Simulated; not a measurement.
**Polymorphs of Zr₃W₄Se**

Theory: DFT PBE, scalar-relativistic, plane waves, PAW. All cells share a 420 eV cutoff and Γ-centred k meshes spaced at most about 0.3 Å⁻¹ (about 0.25 or finer for metals, 2π included). No spin polarisation.

Energies over the elements count from the elements' standard structures at the same level, with no fitted energy shifts.

These are static total energies at zero pressure. Only the structures computed here compete, so a lower one can exist. These runs have no spin–orbit coupling, which can matter for W. The reference form of Se is held partly by dispersion forces, which this level lacks.

Invented guesses were relaxed alike, and ends that match in structure were merged. ΔE counts from the first row. Coordination counts W or Zr atoms around Se (for each partner element, those within 1.25 times its shortest distance or 1.15 times the sum of covalent radii, where it is the nearest in units of that sum or under 1.3; a plus sign parts groups by distance over the sum of covalent radii). The ends were matched against large subsets of the Crystallography Open Database and the Materials Project, so a missing match doesn't prove that a structure is unreported.

```
#                         reached from  type and space group  atoms  Å³/atom  coordination  ΔE (meV/atom)  gap on mesh (eV)  in databases
1  a cell proposed by chemical analogy         P4mm (No. 99)      8     18.7          Se 8              0              0.00      no match
2  a cell proposed by chemical analogy      P4/mmm (No. 123)      8     18.6          Se 8             22              0.00      no match
3                 Fe4Te3Se type (P4mm)         P4mm (No. 99)      8     18.4        Se 8+4            436              0.00      no match
```

The lowest: Space group P4mm (No. 99), tetragonal, a = 3.231 Å, c = 14.349 Å. Zr on its first site has 4 W at 2.94 Å, 4 Se at 3.07 Å, 4 Zr at 3.23 Å, 1 W at 3.32 Å and 1 Zr at 3.79 Å; around Zr on its second site lie 4 W at 2.92 Å, 8 Zr at 3.22–3.23 Å and 1 W at 3.31 Å; around Zr on its third site lie 4 Se at 2.87 Å, 8 Zr at 3.22–3.23 Å and 1 Zr at 3.79 Å; W on its first site is surrounded by 4 W at 2.73 Å, 4 Zr at 2.92 Å and 5 W at 3.15–3.23 Å; Se is surrounded by 4 Zr at 2.87 Å, 4 Zr at 3.07 Å and 4 Se at 3.23 Å; 3 more sites not described. Its energy over the elements is −0.19 eV/atom. Whether it is stable depends on the other phases of the system, which aren't compared here. An observed structure of this formula, if there is one, may be missing.

```yaml
crystal:
  lattice:
    - [3.23074, 0.00000, 0.00000]
    - [0.00000, 3.23074, 0.00000]
    - [0.00000, 0.00000, 14.34948]
  atoms:
    - { symbol: Zr, position: [0.50000, 0.50000, 0.86053] }
    - { symbol: Zr, position: [0.00000, 0.00000, 0.28282] }
    - { symbol: Zr, position: [0.50000, 0.50000, 0.12441] }
    - { symbol: W, position: [0.50000, 0.50000, 0.40979] }
    - { symbol: W, position: [0.00000, 0.00000, 0.51338] }
    - { symbol: W, position: [0.50000, 0.50000, 0.62902] }
    - { symbol: W, position: [0.00000, 0.00000, 0.73189] }
    - { symbol: Se, position: [0.00000, 0.00000, 0.00316] }
```

The second: Space group P4/mmm (No. 123), tetragonal, a = 3.247 Å, c = 14.088 Å. Around Zr on a site of symmetry 4/mmm lie 8 W at 2.93 Å, 2 W at 3.24 Å and 4 Zr at 3.25 Å; Zr on a site of symmetry 4mm is surrounded by 4 W at 2.98 Å, 4 Se at 2.99 Å, 4 Zr at 3.25 Å, 1 W at 3.32 Å and 1 Zr at 3.82 Å; around W on its first site lie 4 W at 2.71 Å, 4 Zr at 2.98 Å, 1 Zr at 3.24 Å, 4 W at 3.25 Å and 1 Se at 3.80 Å; Se is surrounded by 8 Zr at 2.99 Å, 4 Se at 3.25 Å and 2 W at 3.80 Å; 1 more site not described. Counting W or Zr atoms around Se, the first and the second both have Se 8. Cells relaxed within their symmetry can be saddle points.

```xyz
8
Lattice="3.2473 0.0000 0.0000 0.0000 3.2473 0.0000 0.0000 0.0000 14.0885" Properties=species:S:1:pos:R:3 pbc="T T T"
Zr    0.0000    0.0000    7.0442
Zr    1.6237    1.6237   12.1799
Zr    1.6237    1.6237    1.9086
W     0.0000    0.0000    3.8002
W     1.6237    1.6237    5.2320
W     1.6237    1.6237    8.8565
W     0.0000    0.0000   10.2883
Se    0.0000    0.0000    0.0000
```

Some structure types and database cells were kept out of the candidates from the start, so a known form may be missing.
